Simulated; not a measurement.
# Elastic constants of SnS at 0.4 GPa (stress–strain coefficients): input and output

All numbers below come from an electronic-structure code, DFT PBEsol, scalar-relativistic, plane waves, PAW.

Launched with:
```bash
dft run input.yaml --threads 1 --pin off --max-ram 1228MiB --backend cpu --events-out ev --progress --plain --runs-dir out
```

Input (bare energies are in eV):
```yaml
crystal:
  lattice:
    - [0.0, 2.8634, 2.8634]
    - [2.8634, 0.0, 2.8634]
    - [2.8634, 2.8634, 0.0]
  atoms:
    - { symbol: Sn, position: [0.0, 0.0, 0.0] }
    - { symbol: S, position: [0.5, 0.5, 0.5] }
basis:
  ecutwfc: 420
kpoints:
  mp_grid: { grid: [8, 8, 8] }
hamiltonian:
  xc: pbesol
scf:
  occupations: { method: fixed }
output:
  forces: true
  stress: true
  eigenvalues: true
elastic:
  mode: relaxed_ion
  stencil: two_point
```

From the output:
```
--- Elastic constants: 2 strain directions × 2 members + reference (group order 48) ---
  dense FFT box of the reference and of every strained cell: 30×30×30
  strains applied: 11, 23; error gains: componentwise 1.00 (the most a stress slope's error grows in a printed constant), spectral 1.73 (1 for all six strains in a standard setting)
  C = ∂σ_k/∂η_j (tension-positive GPa; Voigt order 11 22 33 23 13 12):
       159.115     14.933     14.933      0.000     -0.000     -0.000
        14.933    159.115     14.933     -0.000     -0.000      0.000
        14.933     14.933    159.115      0.000      0.000     -0.000
        -0.000      0.000      0.000     19.543     -0.000      0.000
        -0.000      0.000      0.000      0.000     19.543      0.000
        -0.000      0.000     -0.000      0.000     -0.000     19.543
  reference stress σ⁰ (GPa):     -0.409     -0.409     -0.409     -0.000      0.000     -0.000
  C* (energy form; C + prestress term) asymmetry max|C*_kj − C*_jk| = 5.329e-15 GPa — a small one proves nothing (zero by symmetry where the batch's group is 432, −43m or m−3m); a large one is finite-difference/SCF noise where every solve ...
  moduli (Voigt/Reuss/Hill, GPa): K = 62.99/62.99/62.99   G = 40.56/27.59/34.07   E = 86.61   ν = 0.271
  mechanically stable: yes (min eigenvalue of sym C = 19.54 GPa)
  strain η (Voigt 11):  stress-route row diagonal C_11 = 159.12 GPa, energy-path curvature d²(F+E_count+ΔE)/dδ²/Ω₀ = 159.06 GPa
         δ    σ_11 (GPa) F (eV) n_scf n_hpsi n_pw
    -2.000e-3      -0.7308       -6835.5662296       7   15305    941   relax 0 steps, max|allowed force component| 2.37e-30 eV/Å
     2.000e-3      -0.0944       -6835.5667153       5   12399    941   relax 0 steps, max|allowed force component| 1.97e-31 eV/Å
  strain η (Voigt 23):  stress-route row diagonal C_44 = 19.54 GPa, energy-path curvature d²(F+E_count+ΔE)/dδ²/Ω₀ = 19.73 GPa
         δ    σ_23 (GPa) F (eV) n_scf n_hpsi n_pw
    -2.000e-3      -0.0391       -6835.5665548       6   21614    941   relax 0 steps, max|allowed force component| 1.18e-29 eV/Å
     2.000e-3       0.0391       -6835.5665548       6   20468    941   relax 0 steps, max|allowed force component| 1.58e-30 eV/Å
```

The cell is the ideal cubic rocksalt prototype; this isn't the usual structure of the compound.

The PBEsol elastic-constant run behind this (2 atoms in its input) took 20 s of wall time on one thread (processor not recorded). The program was a development build.
